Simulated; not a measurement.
## Dielectric response of ZnSe (110) films

Wanted: ε of zincblende ZnSe (110) by finite fields on slabs, and the band edges against the vacuum where run.

Method: plane-wave DFT, PBE, built-in PAW, in the first sound run; inputs show where later runs differ.

### 1. The structure

The cell holds 10 atoms: 5 Zn and 5 Se. Its edges and angles: a = 4.009 Å, b = 5.670 Å, c = 26.019 Å, α = 90.0°, β = 90.0°, γ = 90.0°. It derives from ZnSe (zincblende ZnSe). Vacuum lies along c.

### 2. Relaxing the film, 10 atoms, units 5

The structure is relaxed first, because levels and dipoles at a surface follow the positions of the outer atoms.

Contents of input.yaml:

```yaml
crystal:
  lattice:
    - [4.00929545, 0.0, 0.0]
    - [0.0, 5.67, 0.0]
    - [0.0, 0.0, 26.0185908987]
  atoms:
    - { symbol: Zn, position: [0.5, 0.5, 0.345906511] }
    - { symbol: Se, position: [0.0, 0.75, 0.345906511] }
    - { symbol: Zn, position: [0.0, 0.0, 0.4229532555] }
    - { symbol: Se, position: [0.5, 0.25, 0.4229532555] }
    - { symbol: Zn, position: [0.5, 0.5, 0.5] }
    - { symbol: Se, position: [0.0, 0.75, 0.5] }
    - { symbol: Zn, position: [0.0, 0.0, 0.5770467445] }
    - { symbol: Se, position: [0.5, 0.25, 0.5770467445] }
    - { symbol: Zn, position: [0.5, 0.5, 0.654093489] }
    - { symbol: Se, position: [0.0, 0.75, 0.654093489] }
kpoints:
  mp_grid: { grid: [8, 6, 1] }
hamiltonian:
  xc: pbe
scf:
  occupations: { method: fixed }
  convergence: { dr2_threshold: 1.0e-09 }
efield:
  axis: 3
  dipole_correction: true
  ramp_position: 0.97
  ramp_width: 0.06
relax:
  f_tol: 0.003
  max_steps: 100
output:
  write_potential: true
  write_density: true
  volumetric_format: npy
```

The run is started by

```console
dft run input.yaml --threads 16 --pin off --max-ram 32768MiB --backend cpu --events-out ev --progress --plain --runs-dir out
```

Numbers of over 12 decimals in the logs are rounded to 6 here.

What it wrote:

```text
Engine: dft, aarch64-unknown-linux-gnu
Pseudopotentials: kind: paw
Pseudopotential: Zn, paw, valence charge 12, recommended cutoff 420 eV (normal), Zn.paw
Pseudopotential: Se, paw, valence charge 16, recommended cutoff 420 eV (normal), Se.paw
Functional definition: PBE
  parameter kappa = 0.804
  parameter beta = 0.066725
  exchange = pbe_x(kappa = kappa, mu = beta*pi^2/3)
  correlation = pbe_c(beta = beta)
Crystal: 10 atoms, lattice volume = 591.473 Å³
Basis set: ecut = 420 eV, 11629 PW (Γ), exchange–correlation on 54×80×360 points (8 copies of the dense FFT grid, shifted against one another)
Bands: 84, of which v1, the nominal top of the filled ones, is band 70 counted from 1 (69 counted from 0)
Symmetry: 2 space group operations
k-points: 20 of 48 (time reversal used)
Non-local potential: Zn, projectors of the file, l = 0: 2, l = 1: 2, l = 2: 3, l = 3: 1
Non-local potential: Se, projectors of the file, l = 0: 2, l = 1: 2, l = 2: 3, l = 3: 1
PAW form: soft (Blöchl's): semilocal exchange-correlation on the pseudo side does not see the compensation charge
PAW one-centre angular grid: Zn, 590 points (default); XC on 64 Gauss nodes
PAW one-centre angular grid: Se, 590 points (default); XC on 64 Gauss nodes
Initial density: superposition of atomic densities (neutral atoms: chi_scale 0, normalization atom), corrected by the library's trained network
Initial wavefunctions: pseudopotential atomic-orbital guess
Functional: x = pbe(κ = 0.804, μ = 0.219515), c = pbe(β = 0.066725)
SCF iter   1: F=—  HF=-43945.800745 eV  |F-HF|=—  |Δ(HF+E_count)|=         —  Δρ=8.77e-4  dr2=3.04e-2  ethr=1.77e-3  p=-0.000 e·Å  D=-1.24e-14 V/Å  ΔV_dip=0.00 eV  dr2_dipole=7.99e-8  V_vac-E_F(+/−)=5.01/5.01 eV  ⟨swp⟩=5.3  Hψ=5791  notcnv=0  defer=238
efield: sawtooth ramp at fractional position 0.9700 (set: `efield.ramp_position`, or a place that a band, a saddle search or an elastic batch's reference lends), width 0.0600; the density the first Hamiltonian is built on has a dipole p = -0.000 e·Å; the dipole correction subtracts the counter field D = -1.24e-14 V/Å, which shifts the + side's vacuum level by +0.00 eV against the − side's; the planar-averaged density in the ramp window peaks in size at 5.7e-6 e/Å³
preconditioner: auto → Resta (q_TF=auto, 2.146 Å⁻¹)  ε∞=2.9  [insulator: Δε(μ)=0.994 eV  Ē_g=10.463 eV  n_scr=100 (ndim 8)  ℏωp=14.5 eV  f_vac=0.588  ε∞_Penn≈2.9  vacuum switching on, ρ_ref=7.9e-3 e/Å³]
SCF iter   2: F=—  HF=-43945.796442 eV  |F-HF|=—  |Δ(HF+E_count)|=   4.30e-3  Δρ=4.30e-4  dr2=1.52e-3  ethr=2.17e-5  p=-0.000 e·Å  D=-3.87e-5 V/Å  ΔV_dip=0.00 eV  dr2_dipole=1.58e-7  V_vac-E_F(+/−)=5.16/5.16 eV  ⟨swp⟩=3.0  Hψ=2314  notcnv=0  defer=240
density mixer auto → msr1: gapped (density of states about μ 0.12 of a free-electron gas's, 100 screened modes)
SCF iter   3: F=—  HF=-43945.796721 eV  |F-HF|=—  |Δ(HF+E_count)|=   2.79e-4  Δρ=2.18e-4  dr2=3.79e-4  ethr=1.09e-6  p=0.000 e·Å  D=1.46e-5 V/Å  ΔV_dip=-0.00 eV  dr2_dipole=1.83e-8  V_vac-E_F(+/−)=5.16/5.16 eV  ⟨swp⟩=2.0  Hψ=2412  notcnv=0  defer=240
SCF iter   4: F=—  HF=-43945.797017 eV  |F-HF|=—  |Δ(HF+E_count)|=   2.96e-4  Δρ=1.69e-4  dr2=1.57e-4  ethr=2.71e-7  p=-0.000 e·Å  D=-3.73e-5 V/Å  ΔV_dip=0.00 eV  dr2_dipole=1.38e-7  V_vac-E_F(+/−)=5.17/5.17 eV  ⟨swp⟩=2.0  Hψ=2377  notcnv=0  defer=240
SCF iter   5: F=—  HF=-43945.797036 eV  |F-HF|=—  |Δ(HF+E_count)|=   1.84e-5  Δρ=3.59e-5  dr2=1.26e-5  ethr=1.12e-7  p=-0.000 e·Å  D=-3.55e-6 V/Å  ΔV_dip=0.00 eV  dr2_dipole=1.04e-9  V_vac-E_F(+/−)=5.18/5.18 eV  ⟨swp⟩=2.0  Hψ=2349  notcnv=0  defer=232
SCF iter   6: F=—  HF=-43945.797047 eV  |F-HF|=—  |Δ(HF+E_count)|=   1.17e-5  Δρ=1.16e-5  dr2=1.18e-6  ethr=9.02e-9  p=0.000 e·Å  D=9.42e-7 V/Å  ΔV_dip=-0.00 eV  dr2_dipole=8.13e-11  V_vac-E_F(+/−)=5.19/5.19 eV  ⟨swp⟩=2.0  Hψ=2400  notcnv=0  defer=210
SCF iter   7: F=—  HF=-43945.797068 eV  |F-HF|=—  |Δ(HF+E_count)|=   2.10e-5  Δρ=3.93e-6  dr2=1.14e-7  ethr=8.46e-10  p=-0.000 e·Å  D=-2.02e-6 V/Å  ΔV_dip=0.00 eV  dr2_dipole=3.77e-10  V_vac-E_F(+/−)=5.19/5.19 eV  ⟨swp⟩=2.0  Hψ=2540  notcnv=0  defer=190
SCF iter   8: F=—  HF=-43945.797068 eV  |F-HF|=—  |Δ(HF+E_count)|=   1.88e-7  Δρ=2.63e-6  dr2=2.96e-8  ethr=8.15e-11  p=0.000 e·Å  D=1.89e-6 V/Å  ΔV_dip=-0.00 eV  dr2_dipole=3.28e-10  V_vac-E_F(+/−)=5.19/5.19 eV  ⟨swp⟩=2.0  Hψ=2543  notcnv=0  defer=190
SCF iter   9: F=—  HF=-43945.797068 eV  |F-HF|=—  |Δ(HF+E_count)|=   1.30e-8  Δρ=9.66e-7  dr2=4.85e-9  ethr=2.11e-11  p=-0.000 e·Å  D=-3.94e-7 V/Å  ΔV_dip=0.00 eV  dr2_dipole=1.31e-11  V_vac-E_F(+/−)=5.19/5.19 eV  ⟨swp⟩=2.0  Hψ=2335  notcnv=0  defer=190
SCF iter  10: F=-43945.797068 eV  HF=-43945.797068 eV  |F-HF|=1.74e-9  |Δ(HF+E_count)|=   7.60e-9  Δρ=2.50e-7  dr2=4.57e-10  ethr=1.00e-12  p=-0.000 e·Å  D=-2.91e-7 V/Å  ΔV_dip=0.00 eV  dr2_dipole=7.98e-12  V_vac-E_F(+/−)=5.19/5.19 eV  ⟨swp⟩=7.8  Hψ=9527  notcnv=0
SCF 1 converged in 10 iterations: F = -43945.797068 eV  dr2 = 4.57e-10
  greatest PAW one-centre occupation: 1.000 electrons in one spin orbital (limit 2), on the Se atom at site 3 (counted from 0), in its partial waves of l = 2
relax step   1: F+E_penalty+E_count = -43945.79706843 eV  Δ(F+E_penalty+E_count) = +0.000e0 eV  max|allowed force component| = 1.028e0 eV/Å  Δτ_max = 0.0000 Å  (10 SCF iters, accepted)
Initial density: handed on by an earlier stage of this run
Initial wavefunctions: those handed on with the density
iter 1 solved again at ethr=1.02e-4 eV; its pass at ethr=3.10e-3 eV (dr2=1.43e-1 eV) is discarded
SCF iter   1: F=—  HF=-43946.504275 eV  |F-HF|=—  |Δ(HF+E_count)|=         —  Δρ=4.16e-3  dr2=1.42e-1  ethr=1.02e-4  p=-0.000 e·Å  D=-2.91e-7 V/Å  ΔV_dip=0.00 eV  dr2_dipole=1.75e-11  V_vac-E_F(+/−)=5.21/5.21 eV  ⟨swp⟩=1.4  Hψ=6368  notcnv=0  defer=238
efield: sawtooth ramp at fractional position 0.9700 (set: `efield.ramp_position`, or a place that a band, a saddle search or an elastic batch's reference lends), width 0.0600; the density the first Hamiltonian is built on has a dipole p = -0.000 e·Å; the dipole correction subtracts the counter field D = -2.91e-7 V/Å, which shifts the + side's vacuum level by +0.00 eV against the − side's; the planar-averaged density in the ramp window peaks in size at 9.3e-6 e/Å³
preconditioner: auto → Resta (q_TF=auto, 2.146 Å⁻¹)  ε∞=2.9  [insulator: Δε(μ)=1.406 eV  Ē_g=10.457 eV  n_scr=100 (ndim 8)  ℏωp=14.5 eV  f_vac=0.591  ε∞_Penn≈2.9  vacuum switching on, ρ_ref=7.9e-3 e/Å³]
[...]
SCF 3 converged in 11 iterations: F = -43946.737213 eV  dr2 = 5.93e-10
  greatest PAW one-centre occupation: 1.000 electrons in one spin orbital (limit 2), on the Se atom at site 7 (counted from 0), in its partial waves of l = 2
relax step   3: F+E_penalty+E_count = -43946.73721262 eV  Δ(F+E_penalty+E_count) = -2.628e-1 eV  max|allowed force component| = 2.074e-1 eV/Å  Δτ_max = 0.1969 Å  (11 SCF iters, accepted)
[...]
relax step   4: F+E_penalty+E_count = -43946.77195121 eV  Δ(F+E_penalty+E_count) = -3.474e-2 eV  max|allowed force component| = 4.072e-2 eV/Å  Δτ_max = 0.1079 Å  (10 SCF iters, accepted)
[...]
relax step   5: F+E_penalty+E_count = -43946.77255363 eV  Δ(F+E_penalty+E_count) = -6.024e-4 eV  max|allowed force component| = 8.203e-3 eV/Å  Δτ_max = 0.0091 Å  (8 SCF iters, accepted)
[...]
relax step   6: F+E_penalty+E_count = -43946.77258388 eV  Δ(F+E_penalty+E_count) = -3.025e-5 eV  max|allowed force component| = 6.772e-3 eV/Å  Δτ_max = 0.0043 Å  (7 SCF iters, accepted)
SCF iter   1: F=—  HF=-43946.772577 eV  |F-HF|=—  |Δ(HF+E_count)|=         —  Δρ=3.67e-5  dr2=1.14e-5  ethr=6.15e-8  p=-0.000 e·Å  D=-2.75e-9 V/Å  ΔV_dip=0.00 eV  dr2_dipole=5.14e-17  V_vac-E_F(+/−)=5.61/5.61 eV  ⟨swp⟩=3.0  Hψ=3127  notcnv=0  defer=240
efield: sawtooth ramp at fractional position 0.9700 (set: `efield.ramp_position`, or a place that a band, a saddle search or an elastic batch's reference lends), width 0.0600; the density the first Hamiltonian is built on has a dipole p = -0.000 e·Å; the dipole correction subtracts the counter field D = -2.75e-9 V/Å, which shifts the + side's vacuum level by +0.00 eV against the − side's; the planar-averaged density in the ramp window peaks in size at 1.4e-5 e/Å³
SCF iter   2: F=—  HF=-43946.772596 eV  |F-HF|=—  |Δ(HF+E_count)|=   1.89e-5  Δρ=1.90e-5  dr2=1.75e-6  ethr=8.17e-9  p=-0.000 e·Å  D=-3.83e-9 V/Å  ΔV_dip=0.00 eV  dr2_dipole=6.19e-15  V_vac-E_F(+/−)=5.61/5.61 eV  ⟨swp⟩=2.0  Hψ=2133  notcnv=0  defer=136  κ⁻¹=1.0e0(r=1)
density mixer auto → broyden: gapped, where msr1 would fit the directions that read negative (density of states about μ 0.02 of a free-electron gas's, 100 screened modes)
SCF iter   3: F=—  HF=-43946.772596 eV  |F-HF|=—  |Δ(HF+E_count)|=   2.56e-7  Δρ=7.59e-6  dr2=2.49e-7  ethr=1.25e-9  p=0.000 e·Å  D=1.15e-8 V/Å  ΔV_dip=-0.00 eV  dr2_dipole=2.43e-14  V_vac-E_F(+/−)=5.61/5.61 eV  ⟨swp⟩=2.0  Hψ=1864  notcnv=0  defer=136  κ⁻¹=1.1e-1(r=2)
SCF iter   4: F=—  HF=-43946.772596 eV  |F-HF|=—  |Δ(HF+E_count)|=   1.44e-8  Δρ=2.24e-6  dr2=2.00e-8  ethr=1.78e-10  p=-0.000 e·Å  D=-1.48e-8 V/Å  ΔV_dip=0.00 eV  dr2_dipole=1.61e-14  V_vac-E_F(+/−)=5.61/5.61 eV  ⟨swp⟩=2.0  Hψ=2413  notcnv=0  defer=136  κ⁻¹=6.1e-3(r=3)
SCF iter   5: F=—  HF=-43946.772596 eV  |F-HF|=—  |Δ(HF+E_count)|=   1.32e-8  Δρ=8.61e-7  dr2=2.85e-9  ethr=1.43e-11  p=0.000 e·Å  D=7.91e-9 V/Å  ΔV_dip=-0.00 eV  dr2_dipole=4.35e-15  V_vac-E_F(+/−)=5.61/5.61 eV  ⟨swp⟩=2.0  Hψ=2435  notcnv=0  defer=136  κ⁻¹=1.5e-3(r=4)
SCF iter   6: F=-43946.772596 eV  HF=-43946.772596 eV  |F-HF|=1.10e-9  |Δ(HF+E_count)|=   1.09e-9  Δρ=3.80e-7  dr2=5.69e-10  ethr=1.00e-12  p=0.000 e·Å  D=1.54e-9 V/Å  ΔV_dip=-0.00 eV  dr2_dipole=6.24e-17  V_vac-E_F(+/−)=5.61/5.61 eV  ⟨swp⟩=8.0  Hψ=9541  notcnv=0
SCF 7 converged in 6 iterations: F = -43946.772596 eV  dr2 = 5.69e-10
relax step   7: F+E_penalty+E_count = -43946.77259614 eV  Δ(F+E_penalty+E_count) = -1.225e-5 eV  max|allowed force component| = 7.080e-4 eV/Å  Δτ_max = 0.0015 Å  (6 SCF iters, accepted)
NSCF: frozen V_eff on 20 k-points
the band table was solved once a step of the walk had ended and its energy, with any forces and stress, was formed, with the checks that follow a solve (8923 applications of the Hamiltonian). They found nothing against the state; the energy, forces and stress were not computed again (output.eigenvalues in the input reference)
WARN: The output density's exchange-correlation potential varies sharply where the density is thin. Do not read a vacuum level from v_tot or v_xc, or from such a field of the output density. On a cell that repeats whose density bears no net charge and no dipole along the vacuum's axis use v_es (v_loc + v_h of the components); under efield.dipole_correction with no amplitude use v_es + v_field, which holds any externa [...]
SCF converged after 6 iterations
Stability not checked: this state was not tested for a lower state beside it, because the mixer in use, unlike msr1, does not test its closes by its own steps (another_mixer; see scf.mixing.algorithm and scf.lower_state_search)
Free energy (F): -43946.772596 eV
Harris-Foulkes:  -43946.772596 eV  (|F-HF|=1.10e-9)
Internal energy: -43946.772596 eV  (E = F + TS)
E sigma→0 (E₀):  -43946.772596 eV
Fermi energy:    -0.855273 eV
Dipole field:    D = -0.000000 V/Å  (p = -0.000000 e·Å, saw-weighted, corrected)
Work function:   Φ+ = 5.6116 eV   Φ− = 5.6116 eV
Levels:          The Fermi level and band energies are counted from a zero that moves with the ramp; work functions are not
--- Per-component energies (eV) ---
  E_band       = -2958.033225
  E_kinetic    = 1245.353760
  E_local      = -152066.266988  (includes V_loc(G=0)·N_el)
  E_nonlocal   = 92.248800
  E_hartree    = 74704.633606
  E_xc         = -1204.488003
  E_vxc        = -747.100040  (∫ρ·V_xc dr)
  E_paw        = -18697.050484  (= ΣΔE_a)
  E_vpaw       = -891.532522  (= ΣTr[D̂ρ^β])
  E_aug_tail   = -0.004674  (compensation charges beyond the density's cutoff)
  E_efield     = 0.000000  (sawtooth field / dipole correction)
  E_vefield    = 0.000000  (∫n·V_field dr)
  E_ewald      = 51978.801388
  E_smearing   = -0.000000  (= −TS)
  E_closure    = 0.000000  (closes the sum)
  Σ components = -43946.772596   (vs F -43946.772596, Δ=0.00e0)
--- Forces (eV/Å), atoms counted from 1 ---
  atom   1  Zn     0.00000000     0.00021124    -0.00022145
  atom   2  Se     0.00000000    -0.00009055     0.00025548
  atom   3  Zn    -0.00000000    -0.00015296    -0.00070804
  atom   4  Se    -0.00000000     0.00028245     0.00016584
  atom   5  Zn     0.00000000     0.00008341     0.00000001
  atom   6  Se    -0.00000000    -0.00058625    -0.00000001
  atom   7  Zn    -0.00000000    -0.00015293     0.00070802
  atom   8  Se    -0.00000000     0.00028246    -0.00016583
  atom   9  Zn     0.00000000     0.00021122     0.00022142
  atom  10  Se     0.00000000    -0.00009057    -0.00025544
  max |Σ_I F_I| component: 2.47e-6 eV/Å
--- Band table (eV; the first three rows and the last of 20) ---
  k-point 0: bands = [... 66 lower, -1.3577, -1.2145, -1.0870, -0.8553, 0.8695, 1.8976, 2.2768, 2.5473, ... 10 higher]
  k-point 1: bands = [... 66 lower, -1.3909, -1.2860, -1.1730, -1.0163, 1.3006, 1.8530, 2.2285, 2.5882, ... 10 higher]
  k-point 2: bands = [... 66 lower, -1.5077, -1.4178, -1.4051, -1.3409, 1.8833, 1.9753, 2.1271, 2.4664, ... 10 higher]
  k-point 19: bands = [... 66 lower, -2.2634, -2.0441, -1.6721, -1.5700, 1.7531, 2.3530, 2.7309, 3.5908, ... 10 higher]
--- Relaxed structure (7 steps of the walk, 7 accepted, 0 SCFs on fresh bases) ---
  F+E_penalty+E_count = -43946.77259614 eV   max|allowed force component| = 7.080e-4 eV/Å
  atoms:
    - { symbol: Zn, position: [0.500000, 0.552509, 0.361276] }
    - { symbol: Se, position: [-5.971377467347997e-18, 0.755556, 0.336408] }
    - { symbol: Zn, position: [-7.483273088294597e-18, -0.025094, 0.418035] }
    - { symbol: Se, position: [0.500000, 0.231316, 0.422194] }
    - { symbol: Zn, position: [0.500000, 0.482268, 0.500000] }
    - { symbol: Se, position: [-1.7022522830982054e-18, 0.739158, 0.500000] }
    - { symbol: Zn, position: [-3.966634295389298e-19, -0.025094, 0.581965] }
    - { symbol: Se, position: [0.500000, 0.231316, 0.577806] }
    - { symbol: Zn, position: [0.500000, 0.552509, 0.638724] }
    - { symbol: Se, position: [7.716038647752896e-18, 0.755556, 0.663592] }
```

Run time: 41 s. Hardware: 16 threads of Arm Neoverse V2, shared host; peak memory 3.9 GiB; 11 min of CPU time.

The steps of the relaxation:

| step | energy less that of the first step (eV) | largest force component (eV/Å) |
| --- | --- | --- |
| 1 | 0.0000 | 1.0278 |
| 2 | -0.6774 | 0.6055 |
| 3 | -0.9401 | 0.2074 |
| 4 | -0.9749 | 0.0407 |
| 5 | -0.9755 | 0.0082 |
| 6 | -0.9755 | 0.0068 |
| 7 | -0.9755 | 0.0007 |

The run keeps the 2 symmetry operations that it works with, so distortions that break them were not tested.

The atoms that moved most (Å):

| atom | dx | dy | dz | length |
| --- | --- | --- | --- | --- |
| Zn1 | 0.000 | 0.298 | 0.400 | 0.499 |
| Zn9 | 0.000 | 0.298 | -0.400 | 0.499 |
| Se2 | 0.000 | 0.032 | -0.247 | 0.249 |
| Se10 | 0.000 | 0.032 | 0.247 | 0.249 |
| Zn3 | 0.000 | -0.142 | -0.128 | 0.191 |
| Zn7 | 0.000 | -0.142 | 0.128 | 0.191 |
| Se4 | 0.000 | -0.106 | -0.020 | 0.108 |
| Se8 | 0.000 | -0.106 | 0.020 | 0.108 |

Numbers from this step:

| Item | Value |
| --- | --- |
| gap on the k-mesh | 1.725 eV |
| dipole along the normal | -1.52e-8 e·Å |
| ionisation energy, upper face | 5.612 eV |
| electron affinity, upper face | 3.887 eV |

Running mean over 2.005 Å of the planar mean; the ramp of the sawtooth is left out. The electron's electrostatic potential energy less the highest filled level by z:

z (Å), electron's electrostatic potential energy less the highest filled level (eV) and a bar from the least value:
```
        4       5.61 ##############################
        5       5.61 ##############################
        6       5.59 ##############################
        7       5.12 ############################
        8       2.46 ##################
        9      -0.90 ######
       10      -2.40 
       11      -1.94 ##
       12      -1.29 ####
       13      -1.47 ####
       14      -1.29 ####
       15      -1.92 ##
       16      -2.41 
       17      -0.93 ######
       18       2.39 ##################
       19       5.10 ############################
       20       5.58 ##############################
       21       5.61 ##############################
       22       5.61 ##############################
```

The relaxation took 7 steps and lowered the energy by 0.98 eV; the largest force on the free atoms ends at 7.1e-4 eV/Å.

The gap is 1.72 eV, with the valence edge 5.61 eV and the conduction edge 3.89 eV under the upper vacuum level.

### 3. The relaxed film, single point, 10 atoms, units 5

The film was relaxed beforehand; a single point on the relaxed positions gives its levels and potential.

input.yaml, the sections that differ from step 2:

```yaml
crystal:
  lattice:
    - [4.00929545, 0.0, 0.0]
    - [0.0, 5.67, 0.0]
    - [0.0, 0.0, 26.0185908987]
  atoms:
    - { symbol: Zn, position: [0.5, 0.5525085778, 0.3612764805] }
    - { symbol: Se, position: [0.0, 0.7555559179, 0.3364077814] }
    - { symbol: Zn, position: [0.0, -0.0250938611, 0.4180353228] }
    - { symbol: Se, position: [0.5, 0.2313162857, 0.4221937792] }
    - { symbol: Zn, position: [0.5, 0.4822678881, 0.5] }
    - { symbol: Se, position: [0.0, 0.7391582672, 0.5] }
    - { symbol: Zn, position: [0.0, -0.0250938609, 0.581964677] }
    - { symbol: Se, position: [0.5, 0.2313162864, 0.5778062209] }
    - { symbol: Zn, position: [0.5, 0.5525085789, 0.6387235198] }
    - { symbol: Se, position: [0.0, 0.75555592, 0.6635922185] }
output:
  eigenvalues: true
  write_potential: true
  write_density: true
  volumetric_format: npy
# kpoints, hamiltonian, scf, efield: as in step 2
# relax: removed
```

What it wrote:

```text
[...]
Crystal: 10 atoms, lattice volume = 591.473 Å³
Basis set: ecut = 420 eV, 11629 PW (Γ)
Bands: 84, of which v1, the nominal top of the filled ones, is band 70 counted from 1 (69 counted from 0)
Symmetry: 2 space group operations
k-points: 20 of 48 (time reversal used)
[...]
SCF iter   1: F=—  HF=-43946.777121 eV  |F-HF|=—  |Δ(HF+E_count)|=         —  Δρ=9.46e-4  dr2=3.61e-2  ethr=1.77e-3  p=0.000 e·Å  D=2.27e-10 V/Å  ΔV_dip=-0.00 eV  dr2_dipole=1.26e-7  V_vac-E_F(+/−)=5.39/5.39 eV  ⟨swp⟩=5.5  Hψ=6041  notcnv=0  defer=230
[...]
SCF iter  10: F=-43946.772756 eV  HF=-43946.772756 eV  |F-HF|=5.09e-10  |Δ(HF+E_count)|=  6.77e-10  Δρ=2.68e-7  dr2=5.70e-10  ethr=1.00e-12  p=-0.000 e·Å  D=-3.51e-7 V/Å  ΔV_dip=0.00 eV  dr2_dipole=1.08e-11  V_vac-E_F(+/−)=5.61/5.61 eV  ⟨swp⟩=16.9  Hψ=8591  notcnv=0
SCF 1 converged in 10 iterations: F = -43946.772756 eV  dr2 = 5.70e-10
[...]
SCF converged after 10 iterations
Free energy (F): -43946.772756 eV
[...]
Internal energy: -43946.772756 eV  (E = F + TS)
E sigma→0 (E₀):  -43946.772756 eV
Fermi energy:    -0.855307 eV
Dipole field:    D = 0.000002 V/Å  (p = 0.000007 e·Å, saw-weighted, corrected)
Work function:   Φ+ = 5.6116 eV   Φ− = 5.6117 eV
[...]
--- Band table (eV; the first three rows and the last of 20) ---
  k-point 0: bands = [... 66 lower, -1.3578, -1.2146, -1.0870, -0.8553, 0.8694, 1.8975, 2.2768, 2.5473, ... 10 higher]
  k-point 1: bands = [... 66 lower, -1.3909, -1.2860, -1.1730, -1.0163, 1.3005, 1.8530, 2.2285, 2.5882, ... 10 higher]
  k-point 2: bands = [... 66 lower, -1.5077, -1.4178, -1.4051, -1.3409, 1.8833, 1.9752, 2.1270, 2.4663, ... 10 higher]
  k-point 19: bands = [... 66 lower, -2.2634, -2.0442, -1.6722, -1.5700, 1.7531, 2.3530, 2.7308, 3.5908, ... 10 higher]
```

Elapsed: 9.4 s, on 16 threads; peak memory 3.8 GiB; 2.4 min of CPU time.

Numbers from this step:

| Item | Value |
| --- | --- |
| dipole along the normal | 7.25e-6 e·Å |

Running mean over 2.005 Å of the planar mean; the ramp of the sawtooth is left out. Table of electron's electrostatic potential energy less the highest filled level by z:

| z (Å) | electron's electrostatic potential energy less the highest filled level (eV) |
| --- | --- |
| 4 | 5.61 |
| 5 | 5.61 |
| 6 | 5.59 |
| 7 | 5.12 |
| 8 | 2.46 |
| 9 | -0.903 |
| 10 | -2.40 |
| 11 | -1.94 |
| 12 | -1.29 |
| 13 | -1.47 |
| 14 | -1.29 |
| 15 | -1.92 |
| 16 | -2.41 |
| 17 | -0.933 |
| 18 | 2.39 |
| 19 | 5.10 |
| 20 | 5.58 |
| 21 | 5.61 |
| 22 | 5.61 |

The gap is 1.72 eV, with the valence edge 5.61 eV and the conduction edge 3.89 eV under the upper vacuum level.

[end of part 1 of 7]

[Logs are printed without paths, hosts, clocks, repeated set-up lines and the standing remarks that a program may print on its own settings, such as how far it seeks lower states.]

[Hosts, paths, dates, database ids (printed as entryN), source tags and the programs' standing remarks are cut or masked in the printed files.]

[Maps of the electrostatic potential energy from the program leave out the sawtooth potential of an applied field or a dipole correction, so their vacuum need not be flat; planar profiles and work functions include it.]
